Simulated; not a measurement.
Theory: DFT PBE, scalar-relativistic, plane waves, PAW. Cutoff 420 eV, Γ-centred meshes of about 0.25 Å⁻¹ or finer for metals and 0.3 Å⁻¹ for insulators (2π included), Gaussian smearing. No spin polarisation.

All energies are static (0 K, no zero-point motion).

Compare these two cells of MgCd4S3, each relaxed at this level.

A. Space group R-3m (No. 166), trigonal, a = 3.757 Å, c = 42.603 Å. Around Mg lie 6 S at 2.62 Å; around Cd on its first site lie 3 S at 2.76 Å and 3 Cd at 3.13 Å; Cd on its second site is surrounded by 3 S at 2.74 Å and 3 Cd at 3.13 Å; S on a site of symmetry 3m is surrounded by 3 Mg at 2.62 Å and 3 Cd at 2.76 Å; S on a site of symmetry -3m is surrounded by 6 Cd at 2.74 Å.

B. Space group P3m1 (No. 156), trigonal, a = 4.066 Å, c = 14.438 Å. Mg is surrounded by 4 S at 2.45–2.48 Å; Cd on its first site has 1 S at 2.58 Å and 3 Cd at 2.99 Å; around Cd on its second site lie 4 S at 2.54–2.55 Å; around Cd on its third site lie 3 S at 2.58 Å and 3 Cd at 3.20 Å; S on its first site has 3 Mg at 2.48 Å and 1 Cd at 2.58 Å; 3 more sites not described.

Question: Which is lower in energy, and by how much?

Answer: B is lower, by 69 meV/atom. A has space group R-3m (No. 166), 21.7 Å³/atom and no gap on its mesh; B has space group P3m1 (No. 156), 25.8 Å³/atom and no gap. Counting S atoms around Cd and Mg (those within 1.25 times the shortest such distance or 1.15 times the sum of covalent radii; the shortest distance is added where it is long for a bond; a slash parts the counts of unlike sites), A has Mg 6, Cd 3 and B has Mg 4, Cd 1/3/3 from 4.0 Å/4. The lower one is the more open, so pressure narrows the difference. Both come from trial cells of a structure search, whose lowest cell (P-3m1, 23.5 Å³/atom) lies 24 meV/atom below the lower of the two.

The zero gap of P3m1 may come from the functional, which often closes small gaps, or the cell may be a true semimetal. Cells relaxed within their symmetry can be saddle points. Some types were kept out of the candidates beforehand, so the set may lack a known form.

Cost: 3 of the runs behind this (PBE cell relaxation; inputs of 8 atoms) took 93 s to 11 min of wall time each, on one thread of Intel Xeon Platinum 8259CL (Skylake/Cascade Lake). Launch command: `dft run input.yaml --threads 1 --pin off --max-ram 2560MiB --backend cpu --events-out ev --progress --plain --runs-dir out`. The hosts were shared with other jobs. The program was a development build.
